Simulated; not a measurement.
# TaTl3S4: the cost of one run

Computed with an electronic-structure code (DFT PBEsol, scalar-relativistic, plane waves, PAW, unless a step's input says otherwise).

## Step 1: The system as given

Symmetry: I-43m, No. 217, cubic system. Conventional cell: a = 7.670 Å, b = 7.670 Å, c = 7.670 Å, α = 90.00°, β = 90.00°, γ = 90.00°. Ta (site symmetry -43m) is surrounded by 4 S at 2.39 Å. Around Tl (site symmetry -42m) lie 4 S at 3.14 Å. S (site symmetry 3m) is surrounded by 1 Ta at 2.39 Å and 3 Tl at 3.14 Å.

As a file:

```cif
data_structure
_symmetry_space_group_name_H-M 'P 1'
_symmetry_Int_Tables_number 1
_cell_length_a 6.6424
_cell_length_b 6.6424
_cell_length_c 6.6424
_cell_angle_alpha 109.471
_cell_angle_beta 109.471
_cell_angle_gamma 109.471
_cell_volume 225.61
loop_
_atom_site_label
_atom_site_type_symbol
_atom_site_fract_x
_atom_site_fract_y
_atom_site_fract_z
_atom_site_occupancy
Ta1 Ta 0.00000 0.00000 0.00000 1
Tl1 Tl 0.00000 0.50000 0.50000 1
Tl2 Tl 0.50000 0.00000 0.50000 1
Tl3 Tl 0.50000 0.50000 0.00000 1
S1 S 0.36000 0.36000 0.36000 1
S2 S 0.64000 0.00000 0.00000 1
S3 S 0.00000 0.00000 0.64000 1
S4 S 0.00000 0.64000 0.00000 1
```

Source of the structure: the Crystallography Open Database.

## Step 2: A first look at the start

Input file input.yaml:

```yaml
crystal:
  lattice:
    - [-3.835, 3.835, 3.835]
    - [3.835, -3.835, 3.835]
    - [3.835, 3.835, -3.835]
  atoms:
    - { symbol: Ta, position: [0.0, 0.0, 0.0] }
    - { symbol: Tl, position: [0.0, 0.5, 0.5] }
    - { symbol: Tl, position: [0.5, 0.0, 0.5] }
    - { symbol: Tl, position: [0.5, 0.5, 0.0] }
    - { symbol: S, position: [0.36, 0.36, 0.36] }
    - { symbol: S, position: [0.64, 0.0, 0.0] }
    - { symbol: S, position: [0.0, 0.0, 0.64] }
    - { symbol: S, position: [0.0, 0.64, 0.0] }
basis:
  ecutwfc: 420
kpoints:
  mp_grid: { grid: [4, 4, 4] }
hamiltonian:
  xc: pbesol
scf:
  occupations: { method: gaussian, width: 0.1 }
output:
  forces: true
  stress: true
  eigenvalues: true
```

The run is started by

```
$ dft run input.yaml --threads 4 --pin off --max-ram 5120MiB --backend cpu --events-out ev --progress --plain --runs-dir out
```

What time and memory should one allow on 4 threads of Arm Neoverse V2, shared host?

About 2 s, with a peak of 0.55 GiB.
